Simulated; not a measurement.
Steps from a short run of molecular dynamics on a 2×2×2 supercell (16 atoms) of GeSe (rocksalt), relaxed with r2SCAN; forces from r2SCAN, 2×2×2 mesh, Fermi-Dirac smearing of 0.112 eV, Langevin thermostat and barostat (NPT), set at 1300 K. Spin polarisation is off, nuclei are classical, and the run is far too short for thermal averages. The structure comes from a prototype and may be hypothetical.

Q: At 6 fs the positions in Å are
```
cell (Å): 0.000 5.621 5.621; 5.621 0.000 5.621; 5.621 5.621 0.000
Ge   0.020  -0.003  -0.019
Se   2.843   2.818   2.789
Ge   2.803   2.835  -0.038
Se   5.589   5.617   2.832
Ge   2.800  -0.009   2.791
Se   5.642   2.791   5.626
Ge   5.595   2.801   2.815
Se   8.437   5.622   5.622
Ge  -0.014   2.815   2.763
Se   2.814   5.611   5.618
Ge   2.810   5.634   2.807
Se   5.630   8.428   5.629
Ge   2.750   2.801   5.607
Se   5.653   5.638   8.448
Ge   5.632   5.623   5.658
Se   8.432   8.453   8.490
```
What are the forces, and how far does the free energy (smearing included) lie above that of step 0, with the atoms on their sites?

A: 0.6 meV an atom; forces in eV/Å:
```
cell (Å), as above: 0.000 5.621 5.621; 5.621 0.000 5.621; 5.621 5.621 0.000
Ge  -0.018   0.033   0.057
Se  -0.029   0.019   0.341
Ge  -0.174  -0.027  -0.031
Se   0.244   0.073   0.051
Ge  -0.091   0.044  -0.038
Se   0.075   0.047   0.090
Ge  -0.114   0.068  -0.131
Se   0.004  -0.019   0.035
Ge  -0.081  -0.092  -0.016
Se   0.021  -0.010   0.084
Ge   0.018  -0.080  -0.056
Se   0.153  -0.047   0.063
Ge  -0.042   0.071  -0.194
Se  -0.115  -0.065   0.069
Ge  -0.023   0.011  -0.195
Se   0.171  -0.024  -0.128
```

Q: At 12 fs the positions in Å are
```
cell (Å): 0.000 5.620 5.620; 5.620 0.000 5.620; 5.620 5.620 0.000
Ge   0.032  -0.012  -0.035
Se   2.873   2.826   2.771
Ge   2.789   2.861  -0.074
Se   5.557   5.607   2.862
Ge   2.793  -0.008   2.772
Se   5.658   2.771   5.624
Ge   5.562   2.797   2.827
Se   8.443   5.623   5.620
Ge  -0.029   2.818   2.718
Se   2.821   5.602   5.604
Ge   2.810   5.645   2.804
Se   5.638   8.425   5.631
Ge   2.691   2.796   5.585
Se   5.679   5.656   8.468
Ge   5.643   5.618   5.703
Se   8.422   8.471   8.548
```
What are the forces, and how far does the free energy (smearing included) lie above that of step 0, with the atoms on their sites?

A: 3.2 meV an atom; forces in eV/Å:
```
cell (Å), as above: 0.000 5.620 5.620; 5.620 0.000 5.620; 5.620 5.620 0.000
Ge  -0.028   0.040   0.128
Se  -0.128   0.009   0.638
Ge  -0.294  -0.061   0.007
Se   0.461   0.160   0.074
Ge  -0.175   0.063  -0.054
Se   0.147   0.116   0.138
Ge  -0.146   0.146  -0.243
Se   0.017  -0.032   0.036
Ge  -0.173  -0.170   0.042
Se   0.034  -0.025   0.171
Ge   0.063  -0.106  -0.083
Se   0.237  -0.091   0.105
Ge  -0.051   0.140  -0.344
Se  -0.230  -0.161   0.125
Ge  -0.077   0.019  -0.396
Se   0.344  -0.048  -0.345
```

Q: At 18 fs the positions in Å are
```
cell (Å): 0.000 5.618 5.618; 5.618 0.000 5.618; 5.618 5.618 0.000
Ge   0.042  -0.028  -0.050
Se   2.903   2.838   2.764
Ge   2.778   2.888  -0.112
Se   5.536   5.602   2.893
Ge   2.793  -0.015   2.751
Se   5.681   2.760   5.624
Ge   5.516   2.797   2.839
Se   8.451   5.619   5.617
Ge  -0.035   2.816   2.683
Se   2.830   5.593   5.587
Ge   2.813   5.642   2.801
Se   5.644   8.424   5.632
Ge   2.630   2.789   5.556
Se   5.711   5.676   8.489
Ge   5.653   5.604   5.747
Se   8.422   8.480   8.604
```
What are the forces, and how far does the free energy (smearing included) lie above that of step 0, with the atoms on their sites?

A: 7.9 meV an atom; forces in eV/Å:
```
cell (Å), as above: 0.000 5.618 5.618; 5.618 0.000 5.618; 5.618 5.618 0.000
Ge  -0.035   0.041   0.212
Se  -0.286  -0.023   0.822
Ge  -0.377  -0.116   0.190
Se   0.660   0.241   0.070
Ge  -0.263   0.041  -0.062
Se   0.174   0.191   0.166
Ge  -0.059   0.202  -0.311
Se   0.030  -0.007   0.043
Ge  -0.291  -0.241   0.111
Se   0.048  -0.037   0.286
Ge   0.115  -0.110  -0.106
Se   0.259  -0.103   0.146
Ge   0.045   0.198  -0.420
Se  -0.348  -0.243   0.142
Ge  -0.140  -0.011  -0.575
Se   0.468  -0.023  -0.714
```

Q: At 24 fs the positions in Å are
```
cell (Å): 0.000 5.617 5.617; 5.617 0.000 5.617; 5.617 5.617 0.000
Ge   0.057  -0.035  -0.067
Se   2.927   2.838   2.764
Ge   2.767   2.921  -0.144
Se   5.524   5.603   2.913
Ge   2.790  -0.021   2.735
Se   5.706   2.755   5.627
Ge   5.472   2.800   2.852
Se   8.460   5.615   5.619
Ge  -0.042   2.815   2.654
Se   2.835   5.584   5.572
Ge   2.823   5.629   2.799
Se   5.645   8.427   5.639
Ge   2.576   2.778   5.527
Se   5.735   5.692   8.505
Ge   5.658   5.586   5.785
Se   8.429   8.486   8.656
```
What are the forces, and how far does the free energy (smearing included) lie above that of step 0, with the atoms on their sites?

A: 15.1 meV an atom; forces in eV/Å:
```
cell (Å), as above: 0.000 5.617 5.617; 5.617 0.000 5.617; 5.617 5.617 0.000
Ge  -0.038   0.008   0.299
Se  -0.500  -0.034   0.886
Ge  -0.362  -0.184   0.530
Se   0.792   0.277   0.062
Ge  -0.313   0.002  -0.080
Se   0.126   0.245   0.180
Ge   0.124   0.241  -0.373
Se   0.013   0.038   0.057
Ge  -0.376  -0.288   0.206
Se   0.058  -0.054   0.400
Ge   0.142  -0.076  -0.118
Se   0.222  -0.122   0.181
Ge   0.192   0.259  -0.417
Se  -0.426  -0.288   0.120
Ge  -0.178  -0.001  -0.706
Se   0.523  -0.022  -1.228
```

Q: At 30 fs the positions in Å are
```
cell (Å): 0.000 5.620 5.620; 5.620 0.000 5.620; 5.620 5.620 0.000
Ge   0.082  -0.030  -0.088
Se   2.938   2.839   2.769
Ge   2.756   2.960  -0.159
Se   5.524   5.613   2.928
Ge   2.788  -0.028   2.722
Se   5.736   2.750   5.638
Ge   5.436   2.803   2.871
Se   8.472   5.611   5.631
Ge  -0.056   2.816   2.632
Se   2.839   5.569   5.560
Ge   2.835   5.620   2.814
Se   5.649   8.430   5.643
Ge   2.528   2.762   5.521
Se   5.762   5.709   8.520
Ge   5.655   5.573   5.821
Se   8.438   8.490   8.710
```
What are the forces, and how far does the free energy (smearing included) lie above that of step 0, with the atoms on their sites?

A: 25.2 meV an atom; forces in eV/Å:
```
cell (Å), as above: 0.000 5.620 5.620; 5.620 0.000 5.620; 5.620 5.620 0.000
Ge  -0.086  -0.035   0.386
Se  -0.677  -0.075   0.895
Ge  -0.293  -0.218   0.954
Se   0.883   0.276   0.056
Ge  -0.364  -0.017  -0.044
Se   0.038   0.265   0.128
Ge   0.306   0.276  -0.423
Se  -0.019   0.083   0.031
Ge  -0.399  -0.325   0.338
Se   0.065  -0.060   0.513
Ge   0.158  -0.051  -0.162
Se   0.130  -0.145   0.229
Ge   0.361   0.302  -0.391
Se  -0.484  -0.311   0.085
Ge  -0.155   0.053  -0.809
Se   0.536  -0.018  -1.785
```

Q: At 36 fs the positions in Å are
```
cell (Å): 0.000 5.625 5.625; 5.625 0.000 5.625; 5.625 5.625 0.000
Ge   0.112  -0.025  -0.106
Se   2.942   2.845   2.776
Ge   2.742   3.003  -0.175
Se   5.526   5.629   2.938
Ge   2.778  -0.041   2.708
Se   5.763   2.737   5.653
Ge   5.406   2.808   2.887
Se   8.500   5.601   5.637
Ge  -0.074   2.819   2.619
Se   2.850   5.547   5.543
Ge   2.847   5.616   2.833
Se   5.668   8.438   5.646
Ge   2.484   2.752   5.520
Se   5.781   5.724   8.534
Ge   5.651   5.562   5.860
Se   8.450   8.496   8.766
```
What are the forces, and how far does the free energy (smearing included) lie above that of step 0, with the atoms on their sites?

A: 39.0 meV an atom; forces in eV/Å:
```
cell (Å), as above: 0.000 5.625 5.625; 5.625 0.000 5.625; 5.625 5.625 0.000
Ge  -0.170  -0.075   0.477
Se  -0.806  -0.129   0.861
Ge  -0.185  -0.240   1.546
Se   0.958   0.243   0.045
Ge  -0.403  -0.005   0.022
Se  -0.054   0.317   0.040
Ge   0.453   0.299  -0.441
Se  -0.075   0.168   0.005
Ge  -0.370  -0.358   0.462
Se   0.092  -0.060   0.621
Ge   0.152  -0.051  -0.219
Se  -0.122  -0.191   0.269
Ge   0.644   0.316  -0.366
Se  -0.503  -0.312   0.032
Ge  -0.129   0.113  -0.885
Se   0.519  -0.035  -2.470
```

Time and hardware: the r2SCAN dynamics run behind this (16 atoms in its input) was stopped at its time limit after 7.6 min of wall time on 4 threads of Arm Neoverse N1, with a peak memory of 2.8 GiB. Command: `dft run input.yaml --threads 4 --pin off --max-ram 3686MiB --backend cpu --events-out ev --progress --plain --runs-dir out`. The host was shared, and the program was a development build.
